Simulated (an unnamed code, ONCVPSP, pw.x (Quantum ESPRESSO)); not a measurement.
## From atom to crystal: ONCV potential for Si (Z = 14)

```
Element                 : silicon
Generator               : ONCVPSP 4.0.1.1 (patched build)
Type                    : optimised norm-conserving Vanderbilt (ONCV)
Functional              : PBEsol
Relativity              : scalar-relativistic
Frozen core             : [Ne]
Valence charge          : 4
Reference configuration : 3s2 3p2
Partial waves           : 3s: rc 1.90 bohr, ncon 4, nbas 7, qcut 3.1 1/bohr, 1 projector; 3p: rc 2.15 bohr, ncon 5, nbas 9, qcut 4.2 1/bohr, 2 projectors, debl 1.5 Ha; d scattering state at 0.02 Ha: rc 2.05 bohr, ncon 4, nbas 8, qcut 5.1 1/bohr, 2 projectors, debl 1.7 Ha
Local potential         : polynomial inside 1.35 bohr (lpopt 1, dvloc0 4 Ha)
Core correction         : polynomial model core, fcfact 0.5
```

Crystal test: diamond Si in pw.x 7.5, no spin, 9³ k-points, Fermi–Dirac smearing 0.01 Ry, cutoffs 75/300 Ry. The reference is all-electron LAPW (unnamed code) with the same functional, mesh and smearing; V0 and B0 come from Birch–Murnaghan fits to the pressures at five volumes. Errors are pseudo minus all-electron; Δ is the rms difference of the E(V) curves that follow from these fits, minima aligned, over ±6 % about the mean V0. Mesh and smearing are coarse, so the numbers serve the comparison and aren't converged zero-temperature values; the lattice is a test structure that the element need not adopt.

All-electron: a0 = 5.432 Å (V0 = 20.04 Å³/atom), B0 = 93.4 GPa.

Task: How far does the potential miss the all-electron equation of state?

Result: mean pressure error (GPa): -0.52; a0 (Å): 5.422; a0 error (%): -0.18; B0 error (%): -0.0; Δ (meV/atom): 2.3.

| V (Å³/atom) | P all-electron (GPa) | P pseudo (GPa) |
| --- | --- | --- |
| 19.005 | 5.52 | 4.88 |
| 19.505 | 2.66 | 2.08 |
| 20.005 | 0.14 | -0.37 |
| 20.505 | -2.06 | -2.52 |
| 21.005 | -4.00 | -4.41 |

Task: At the middle volume, how do free energy and pressure move when the wave cutoff is lowered (ecutrho kept at four times it)?

Result:

```json
{"cutoff (Ry)": "34", "shift of F (meV/atom)": "+41.7", "shift of P (GPa)": "-0.06"}
{"cutoff (Ry)": "45", "shift of F (meV/atom)": "+33.7", "shift of P (GPa)": "-0.40"}
{"cutoff (Ry)": "60", "shift of F (meV/atom)": "+6.6", "shift of P (GPa)": "-0.34"}
```

The run at the middle volume (35 k-points, 7 iterations) took about 8.5 s on one core of a shared host (Intel(R) Xeon(R) 6975P-C, 192 threads, 1512 GiB, load 47).
